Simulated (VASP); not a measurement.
# Settings for PbSe: charges projected on sites

PbSe, Fm-3m (no. 225), 2 atoms in the cell. PBEsol, site projections; PAW potentials Pb_d, Se (PBE set). VASP 6.6.1.

Wanted: projected electrons within 0.01 e.

Projected electrons: the deviation is the largest of any single atom's charge.

POSCAR:
```
PbSe
1.0
    0.0000000000      3.0606500000      3.0606500000
    3.0606500000      0.0000000000      3.0606500000
    3.0606500000      3.0606500000      0.0000000000
Pb Se
1 1
Direct
    0.0000000000      0.0000000000      0.0000000000
    0.5000000000      0.5000000000      0.5000000000
```

The series start from Cutoff ENCUT (eV): 500; k mesh: 6 × 6 × 6; PREC: Accurate. Each series keeps the choices made before it, and each single choice may use up half of a tolerance. Times cover all steps of a run.

## Cutoff ENCUT (eV)

| Cutoff ENCUT (eV) | Projected electrons, largest deviation (e) | Time (s) |
|---|---|---|
| 300 | 0.007 | 4.5 |
| 400 | 0.002 | 6.1 |
| 500 | 0.001 | 7.5 |
| 700 (reference) | 0.000 | 13 |

Chosen: 400, the loosest value from which every tighter one stays within half of the tolerance.

## k mesh

| k mesh | Projected electrons, largest deviation (e) | Time (s) |
|---|---|---|
| 3 × 3 × 3 | 0.010 | 3.8 |
| 4 × 4 × 4 | 0.002 | 4.4 |
| 6 × 6 × 6 | 0.003 | 6.1 |
| 8 × 8 × 8 | 0.004 | 7.9 |
| 11 × 11 × 11 (reference) | 0.000 | 12 |

Chosen: 4 × 4 × 4.

## PREC

| PREC | Projected electrons, largest deviation (e) | Time (s) |
|---|---|---|
| Accurate | 0.000 | 4.4 |
| Normal | 0.001 | 3.6 |
| Single | 0.002 | 3.5 |

Chosen: Accurate; no other choice that stays within half of the tolerance saves 30 % of the time.

## All choices together

| Input | Projected electrons, largest deviation (e) | Time (s) |
|---|---|---|
| program defaults, k points 0.5 per Å apart (naive) | 0.007 | 2.0 |
| chosen settings | 0.001 | 4.4 |
| reference settings throughout | 0.000 | 30 |

The tolerance is met.

## The input

INCAR.step1:
```
PREC = Accurate
ENCUT = 400
EDIFF = 1E-6
ISMEAR = 0
SIGMA = 0.02
LASPH = True
LREAL = False
ALGO = Normal
NELM = 120
LWAVE = True
LCHARG = False
NBANDS = 17
KPAR = 2
GGA = PS
```

INCAR.step2, as INCAR.step1 but for:
```
- ALGO = Normal
- NELM = 120
- LWAVE = True
+ ALGO = None
+ NELM = 1
+ ISTART = 1
+ LWAVE = False
+ LORBIT = 11
```

INCAR.step3, as INCAR.step2 but for:
```
- LORBIT = 11
+ LORBIT = 1
+ RWIGS = 1.460 1.200
```

KPOINTS:
```
Automatic mesh
0
Gamma
  4 4 4
  0 0 0
```

Commands (each step's output is kept before the next begins):
```
cat potpaw_PBE.64/Pb_d/POTCAR potpaw_PBE.64/Se/POTCAR > POTCAR
cp INCAR.step1 INCAR
mpirun -np 2 vasp_std > vasp.out
cp INCAR.step2 INCAR
mpirun -np 2 vasp_std > vasp.out
cp INCAR.step3 INCAR
mpirun -np 2 vasp_std > vasp.out
```

The naive input happens to agree within the tolerance here, in 2.0 s.

Limits: no moments are computed without spin; projected charges hang on the spheres or projectors and don't add up to the electrons in the cell.

The chosen input took VASP 6.6.1 4.4 s on 2 cores (AMD EPYC 9R45 (Zen 5)), a shared host.
